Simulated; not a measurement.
input.yaml

```yaml
crystal:
  lattice:
    - [5.3642080986, 0.0, 0.0]
    - [-2.6821040493, 4.6455404846, 0.0]
    - [0.0, 0.0, 3.3021658846]
  atoms:
    - { symbol: Tl, position: [1.0, 0.0, 1.0] }
    - { symbol: Tl, position: [0.3333333333, 0.6666666667, 0.5] }
    - { symbol: Tl, position: [0.6666666667, 0.3333333333, 0.5] }
hamiltonian:
  xc: lda
  pseudopotentials:
    kind: paw
    paw:
      Tl: "pseudopotentials/Tl.paw"
basis:
  ecutwfc: 420
  fft_grid_basis: typed
kpoints:
  mp_grid: { grid: [9, 9, 13], shift: [0, 0, 0] }
magnetization:
  spin_polarized: false
scf:
  occupations: { method: fermi_dirac, width: 0.1 }
output:
  write_density: true
  write_potential: true
  elf: true
  volumetric_format: npy
```

Output

```
Warning: the record states the generating functional pbe (its physics header spells it `PBE`), which answers neither for hamiltonian.xc's functional nor for the lda family's — results may be inconsistent (PPs are generated against a specific XC)
Engine: dft, aarch64-unknown-linux-gnu
Pseudopotentials: kind: paw
Pseudopotential: Tl, paw, valence charge 13, recommended cutoff 420 eV (normal) 
Functional definition: SPW92
  exchange = slater_x
  correlation = pw_c
Crystal: 3 atoms, lattice volume = 82.289 Å³
Basis set: ecut = 420 eV, 1625 PW (Γ)
Bands: 24, of which v1, the nominal top of the filled ones, is band 20 counted from 1 (19 counted from 0)
Symmetry: 24 space group operations
Space group: P6/mmm (ITA 191), of the structure as read, at distance tolerance 4.3e-5 Å
k-points: 84 of 1053
Non-local potential: Tl, projectors of the file, l = 0: 2, l = 1: 2, l = 2: 2, l = 3: 1
PAW form: soft (Blöchl's): semilocal exchange-correlation on the pseudo side does not see the compensation charge
PAW frozen core: Tl, regenerated for the run's functional, and the local potential with it (the file was generated under x = pbe(κ = 0.804, μ = 0.2195149727645171), c = pbe(β = 0.06672455060314922))
PAW one-centre angular grid: Tl, 590 points (default); XC on 64 Gauss nodes
Initial density: superposition of atomic densities (neutral atoms: chi_scale 0, normalization atom), corrected by the library's trained network
Initial wavefunctions: pseudopotential atomic-orbital guess
Functional: x = slater, c = lda
SCF iter   1: F=—  HF=-33439.750180 eV  |F-HF|=—  |Δ(HF+E_count)|=         —  Δρ=5.23e-3  dr2=1.90e-2  ethr=1.77e-3  ⟨swp⟩=5.8  Hψ=9159  notcnv=0
SCF iter   2: F=—  HF=-33439.743643 eV  |F-HF|=—  |Δ(HF+E_count)|=   6.54e-3  Δρ=2.24e-3  dr2=4.01e-3  ethr=4.88e-5  ⟨swp⟩=2.4  Hψ=4286  notcnv=0
SCF iter   3: F=—  HF=-33439.742162 eV  |F-HF|=—  |Δ(HF+E_count)|=   1.48e-3  Δρ=3.34e-4  dr2=2.35e-4  ethr=1.03e-5  ⟨swp⟩=2.0  Hψ=3442  notcnv=0
SCF iter   4: F=—  HF=-33439.742093 eV  |F-HF|=—  |Δ(HF+E_count)|=   6.96e-5  Δρ=8.71e-5  dr2=1.39e-5  ethr=6.02e-7  ⟨swp⟩=2.0  Hψ=2417  notcnv=0
SCF iter   5: F=—  HF=-33439.742091 eV  |F-HF|=—  |Δ(HF+E_count)|=   1.34e-6  Δρ=2.43e-5  dr2=4.87e-7  ethr=3.57e-8  ⟨swp⟩=3.0  Hψ=3786  notcnv=0
SCF iter   6: F=-33439.742091 eV  HF=-33439.742091 eV  |F-HF|=1.20e-8  |Δ(HF+E_count)|=   5.85e-8  Δρ=4.32e-6  dr2=2.58e-8  ethr=2.56e-10  ⟨swp⟩=3.5  Hψ=5911  notcnv=0
SCF 1 converged in 6 iterations: F = -33439.742091 eV  dr2 = 2.58e-8
SCF converged after 6 iterations
Free energy (F): -33439.742091 eV
Harris-Foulkes:  -33439.742091 eV  (|F-HF|=1.20e-8)
Internal energy: -33439.696734 eV  (E = F + TS)
E sigma→0 (E₀):  -33439.719412 eV
Entropy (-TS):   -0.045358 eV (-15.119 meV/atom)
Fermi energy:    10.635960 eV
--- Per-component energies (eV) ---
  E_band       = 32.185513
  E_kinetic    = 1001.844239
  E_local      = -2568.359638  (includes V_loc(G=0)·N_el)
  E_nonlocal   = 964.013439
  E_hartree    = 944.832484
  E_xc         = -687.673022
  E_vxc        = -430.417676  (∫ρ·V_xc dr)
  E_paw        = -29604.092277  (= ΣΔE_a)
  E_vpaw       = -824.559725  (= ΣTr[D̂ρ^β])
  E_aug_tail   = 0.000096  (compensation charges beyond the density's cutoff)
  E_ewald      = -3489.837372
  E_core_change = -0.424683  (= ΣΔE_core)
  E_smearing   = -0.045358  (= −TS)
  E_closure    = -0.000000  (closes the sum)
  Σ components = -33439.742091   (vs F -33439.742091, Δ=0.00e0)
--- Band table (eV; the first three rows and the last of 84) ---
  k-point 0: bands = ["-1.4355", "-1.0259", "-0.9961", "-0.9961", "-0.9772", "-0.7779", "-0.7779", "-0.7696", "-0.7696", "-0.6970", "-0.6970", "-0.6763", "-0.6763", "-0.3465", "-0.3465", "0.2352", "6.2186", "6.5984", "10.1445", "10.1445", "10.2785", "10.2785", "15.4109", "19.8420"]
  k-point 1: bands = ["-1.4034", "-0.9942", "-0.9942", "-0.9821", "-0.9419", "-0.8414", "-0.8414", "-0.8105", "-0.8105", "-0.6644", "-0.6644", "-0.6399", "-0.6399", "-0.3539", "-0.3539", "0.3285", "6.2576", "6.6662", "10.2289", "10.2289", "10.3830", "10.3830", "14.5755", "20.7814"]
  k-point 2: bands = ["-1.3167", "-0.9924", "-0.9924", "-0.9448", "-0.9448", "-0.8788", "-0.8788", "-0.8595", "-0.8468", "-0.6571", "-0.6571", "-0.5732", "-0.5732", "-0.3698", "-0.3698", "0.6152", "6.3651", "6.8741", "10.4732", "10.4732", "10.6904", "10.6904", "13.0188", "18.8703"]
  k-point 83: bands = ["-1.2751", "-1.2660", "-1.0197", "-1.0197", "-0.9835", "-0.9835", "-0.9199", "-0.9199", "-0.6926", "-0.5992", "-0.5992", "-0.3255", "-0.2985", "-0.2884", "-0.2884", "5.6638", "5.6638", "6.0527", "8.2395", "9.1060", "9.1060", "14.4940", "15.0083", "15.0083"]
```

Time and hardware: the run behind this (3 atoms in its input) needed 3.4 s of wall time on 2 threads (processor not recorded). The program was a development build.
